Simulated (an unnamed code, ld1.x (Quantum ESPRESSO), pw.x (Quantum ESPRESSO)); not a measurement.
# From atom to crystal: PAW potential for Mg (Z = 12)

- Element: Mg (Z = 12)
- Generator: ld1.x (Quantum ESPRESSO) 7.5
- Type: PAW
- Functional: PBE
- Relativity: scalar-relativistic
- Frozen core: [He]
- Valence charge: 10
- Reference configuration: 2s2 2p6 3s2 3p0
- Partial waves: 2s (bound): rcut 1.10, rcutus 1.25 bohr; 3s (bound): rcut 1.10, rcutus 1.25 bohr; 2p (bound): rcut 1.10, rcutus 1.20 bohr; 3p (bound, empty): rcut 1.10, rcutus 1.20 bohr
- Local potential: all-electron potential smoothed inside 0.95 bohr (lloc = -1)
- Core correction: Bessel-smoothed model core inside 0.60 bohr
- Augmentation charge: BESSEL, radius 0.85 bohr

Crystal test: diamond Mg in pw.x 7.5, no spin, 8³ k-points, Fermi–Dirac smearing 0.01 Ry, cutoffs 120/900 Ry. The lattice is a test structure that the element need not adopt, and mesh and smearing are coarse.

pw.x input:

```
&control
  calculation='scf', prefix='x', pseudo_dir='./', outdir='./tmp', tstress=.true., disk_io='low'
/
&system
  ibrav=0, nat=2, ntyp=1, ecutwfc=120, ecutrho=900, nbnd=18,
  occupations='smearing', smearing='fd', degauss=0.01
/
&electrons
  conv_thr=1e-09, mixing_beta=0.4, electron_maxstep=70
/
ATOMIC_SPECIES
Mg 1.0 Mg.UPF
CELL_PARAMETERS angstrom
  0.00000000 3.43600718 3.43600718
  3.43600718 0.00000000 3.43600718
  3.43600718 3.43600718 0.00000000
ATOMIC_POSITIONS crystal
Mg 0.0000 0.0000 0.0000
Mg 0.2500 0.2500 0.2500
K_POINTS automatic
8 8 8 0 0 0
```

```bash
pw.x < Mg.scf.in > Mg.scf.out
```

Q: How does the run end?

A: Failed (cdiaghg: S matrix not positive definite). The atomic test gives a lowest overlap eigenvalue of -0.16 in the s channel. The ghost test of this file was not conclusive. Its overlap operator is not positive definite. The log shows:

```
Message from routine setup:
     using ibrav=0 with symmetry is DISCOURAGED, use correct ibrav instead
     lattice parameter (alat)  =       9.1826  a.u.
     unit-cell volume          =     547.5059 (a.u.)^3
     number of electrons       =        20.00
     number of Kohn-Sham states=           18
     kinetic-energy cutoff     =     120.0000  Ry
     charge density cutoff     =     900.0000  Ry
     scf convergence threshold =      1.0E-09
     Exchange-correlation= SLA  PW   PBX  PBC
     number of k points=    29  Fermi-Dirac smearing, width (Ry)=  0.0100
     iteration #  1     ecut=   120.00 Ry     beta= 0.40
     total energy              =    -282.69632230 Ry
     estimated scf accuracy    <       0.00338769 Ry
     iteration #  2     ecut=   120.00 Ry     beta= 0.40
     total energy              =    -282.69645882 Ry
     estimated scf accuracy    <       0.00106443 Ry
     iteration #  3     ecut=   120.00 Ry     beta= 0.40
     total energy              =    -282.69654582 Ry
     estimated scf accuracy    <       0.00002592 Ry
     iteration #  4     ecut=   120.00 Ry     beta= 0.40
     Error in routine cdiaghg (44):
     S matrix not positive definite
```
